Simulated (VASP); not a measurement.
# CO: screened Coulomb integrals of an active space by constrained RPA, by functional

CO, molecule in box, 2 atoms in the cell.

| Functional | Screened Coulomb integral, mean over all pairs of target states (eV) | Bare Coulomb integral, mean over all pairs (eV) |
|---|---|---|
| PBE | 10.40 | 12.85 |
| LDA | 10.47 | 12.97 |
| r2SCAN | 10.74 | 13.04 |
| PBE0 | 10.20 | 12.14 |

Limits: rows 1, 2, 3: bands 6 and 7 have equal energies, and equal levels are mixed arbitrarily, so single integrals with them aren't fixed.

## Input of the first row

INCAR.step1:
```
SYSTEM = CO
ENCUT    = 420            ! plane-wave cutoff, eV
PREC     = Accurate       ! precision mode
ISMEAR   = -1             ! smearing method
SIGMA    = 0.02           ! smearing width, eV
LASPH    = .TRUE.         ! aspherical terms in the spheres
EDIFF    = 1E-7           ! SCF threshold, eV
GGA      = PE             ! functional
ALGO     = Normal         ! electronic algorithm
NELM     = 150            ! most SCF steps
LWAVE    = .TRUE.         ! write WAVECAR
LCHARG   = .FALSE.        ! write CHGCAR
```

INCAR.step2, as INCAR.step1 but for:
```
- NELM = 150
+ NELM = 40
+ NELMIN = 12
+ NBANDS = 269
+ LOPTICS = .TRUE.
```

INCAR.step3:
```
SYSTEM = CO
ENCUT    = 420            ! plane-wave cutoff, eV
PREC     = Accurate       ! precision mode
ISMEAR   = -1             ! smearing method
SIGMA    = 0.02           ! smearing width, eV
LASPH    = .TRUE.         ! aspherical terms in the spheres
GGA      = PE             ! functional
ALGO     = CRPA           ! electronic algorithm
NBANDS   = 272            ! bands
ENCUTGW  = 80             ! cutoff of the response function
PRECFOCK = Fast         
LOCALIZED_BASIS= BLOCH        
LWAVE    = .FALSE.        ! write WAVECAR
LCHARG   = .FALSE.        ! write CHGCAR
NCRPA_BANDS= 5 6 7        
NTARGET_STATES= 5 6 7         
```

KPOINTS:
```
k-points
0
Gamma
  1 1 1
```

POSCAR:
```
CO
1.0
    9.9600000000      0.0000000000      0.0000000000
    0.0000000000      9.3100000000      0.0000000000
    0.0000000000      0.0000000000      9.4900000000
C O
1 1
Direct
    0.5481827300      0.4833404900      0.5260484700
    0.4518172700      0.5166595100      0.4739515300
```

Commands (each step's output is kept before the next begins):
```
cat potpaw_PBE.64/C_GW/POTCAR potpaw_PBE.64/O_GW/POTCAR > POTCAR
cp INCAR.step1 INCAR
mpirun -np 8 vasp_std > vasp.out
cp INCAR.step2 INCAR
mpirun -np 8 vasp_std > vasp.out
cp INCAR.step3 INCAR
mpirun -np 8 vasp_std > vasp.out
```

Changes of the last row against the first:
```
(all steps)
+ LHFCALC = True
+ AEXX = 0.25
```

VASP 6.6.1 took 81 s on 8 cores (Intel Xeon Platinum 8488C (Sapphire Rapids)), a shared host.
